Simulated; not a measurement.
System: CoF2, 6 atoms in the cell.

```
CELL_PARAMETERS angstrom
4.69500 0.00000 0.00000
0.00000 4.69500 0.00000
0.00000 0.00000 3.18000
ATOMIC_POSITIONS crystal
Co 0.00000 0.00000 0.00000
Co 0.50000 0.50000 0.50000
F 0.30300 0.30300 0.00000
F 0.69700 0.69700 0.00000
F 0.80300 0.19700 0.50000
F 0.19700 0.80300 0.50000
```

Method: PBE+U, plane waves, PAW datasets (generated hard set).

Cutoff 700 eV; k-mesh 4×4×6 Γ-centred; fixed occupations; starting moments Co1 3, Co2 -3 μB; U(eff) = 3.5 eV on Co d (Dudarev, default projectors).

Task: How large is the gap on this mesh, is it direct, and where do the band edges lie (fractions of the reciprocal vectors of this cell)?

Result: 3.55 eV, indirect from (-0.500, -0.500, 0.000) to (-0.500, -0.500, -0.500); the smallest direct gap is 3.67 eV.

Task: List the levels near the gap for spin up at (0.000, 0.000, 0.000), (0.000, 0.250, 0.167), (0.000, -0.500, 0.167), (0.000, -0.500, 0.333), (0.000, -0.500, -0.500), (-0.500, -0.500, 0.000), (-0.500, -0.500, -0.500), in eV from the top of the valence band (v1 is the highest filled band, c1 the lowest empty one).

Result: 
| k | v4 | v3 | v2 | v1 | c1 | c2 | c3 |
| --- | --- | --- | --- | --- | --- | --- | --- |
| (0.000, 0.000, 0.000) | -1.44 | -1.29 | -0.72 | 0.00 | 3.79 | 4.00 | 4.68 |
| (0.000, 0.250, 0.167) | -1.20 | -1.11 | -0.55 | -0.23 | 3.73 | 4.58 | 4.69 |
| (0.000, -0.500, 0.167) | -0.99 | -0.97 | -0.55 | -0.34 | 3.71 | 4.60 | 4.66 |
| (0.000, -0.500, 0.333) | -1.56 | -0.89 | -0.32 | -0.17 | 3.62 | 4.53 | 4.64 |
| (0.000, -0.500, -0.500) | -1.51 | -0.81 | -0.24 | -0.10 | 3.57 | 4.54 | 4.65 |
| (-0.500, -0.500, 0.000) | -1.86 | -1.31 | -0.51 | 0.00 | 3.78 | 4.14 | 4.89 |
| (-0.500, -0.500, -0.500) | -1.46 | -0.84 | -0.35 | -0.32 | 3.55 | 4.51 | 4.53 |

Task: List the levels near the gap for spin down at (0.000, 0.000, 0.000), (0.000, 0.250, 0.167), (0.000, -0.500, 0.167), (0.000, -0.500, 0.333), (0.000, -0.500, -0.500), (-0.500, -0.500, 0.000), (-0.500, -0.500, -0.500), in eV from the top of the valence band (v1 is the highest filled band, c1 the lowest empty one).

Result: 
| k | v4 | v3 | v2 | v1 | c1 | c2 | c3 |
| --- | --- | --- | --- | --- | --- | --- | --- |
| (0.000, 0.000, 0.000) | -1.44 | -1.29 | -0.72 | 0.00 | 3.79 | 4.00 | 4.68 |
| (0.000, 0.250, 0.167) | -1.20 | -1.11 | -0.55 | -0.23 | 3.73 | 4.58 | 4.69 |
| (0.000, -0.500, 0.167) | -0.99 | -0.97 | -0.55 | -0.34 | 3.71 | 4.60 | 4.66 |
| (0.000, -0.500, 0.333) | -1.56 | -0.89 | -0.32 | -0.17 | 3.62 | 4.53 | 4.64 |
| (0.000, -0.500, -0.500) | -1.51 | -0.81 | -0.24 | -0.10 | 3.57 | 4.54 | 4.65 |
| (-0.500, -0.500, 0.000) | -1.86 | -1.31 | -0.51 | 0.00 | 3.78 | 4.14 | 4.89 |
| (-0.500, -0.500, -0.500) | -1.46 | -0.84 | -0.35 | -0.32 | 3.55 | 4.51 | 4.53 |

A gap read on the mesh is an upper bound of this method's gap, since the mesh can miss a band edge. With open shells the self-consistent state may not be the lowest one. Semilocal functionals give gaps that mostly lie well below measured ones.
